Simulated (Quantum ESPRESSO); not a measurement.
Crystal: BeTe.

```
Be Te
1.0
     1.78700   -4.79745    0.00000
     1.78700    4.79745    0.00000
     0.00000    0.00000    3.56915
Be Te
1 1
Direct
  0.50000 0.50000 0.50000
  0.00000 0.00000 0.00000
```

The cell was built by a generator and needn't be a form met in nature.

```yaml
Program: Quantum ESPRESSO 7.5
Task: single point
Functional: PBE
Potentials_or_basis: SSSP 1.3 efficiency PBE
Cutoff: 748 eV
Density_cutoff: 5987 eV
k_mesh: 8 × 8 × 8
Occupations: fermi-dirac, width 0.05 eV
Spin: no spin polarisation
```

On this cell: pressure 0.2 GPa; largest force under 0.003 eV/Å; band gap on the k mesh none (metal or under the smearing width).

The same run follows on a disturbed copy (atoms moved at random, drawn with an rms of 0.05 Å):

```xyz
2
Lattice="1.7870 -4.7975 0.0000 1.7870 4.7975 0.0000 0.0000 0.0000 3.5692" Properties=species:S:1:pos:R:3 pbc="T T T"
Be    1.7553   -0.0047    1.8009
Te    0.0133   -0.0313   -0.0130
```

Task: What changes?

Result: The energy (extrapolated to zero smearing) moves by +1.5 meV/atom; pressure 0.3 GPa; largest force 0.114 eV/Å; band gap on the k mesh none (metal or under the smearing width).

Forces in eV/Å, atoms in the order of the input:
```
Be   0.095 -0.007 -0.063
Te  -0.095  0.007  0.063
```

Stress tensor (GPa, compression positive):
```
 0.39  0.01 -0.14
 0.01 -0.02  0.00
-0.14  0.00  0.45
```

Time and hardware: of two timed runs behind this (PBE single point; inputs of 2 atoms), the shorter took 57 s of wall time and the longer 1.8 min, on one thread of Arm Neoverse V2. Launch command of the longer: `OMP_NUM_THREADS=1 pw.x -in pw.in > pw.out`. The hosts were shared with other jobs.
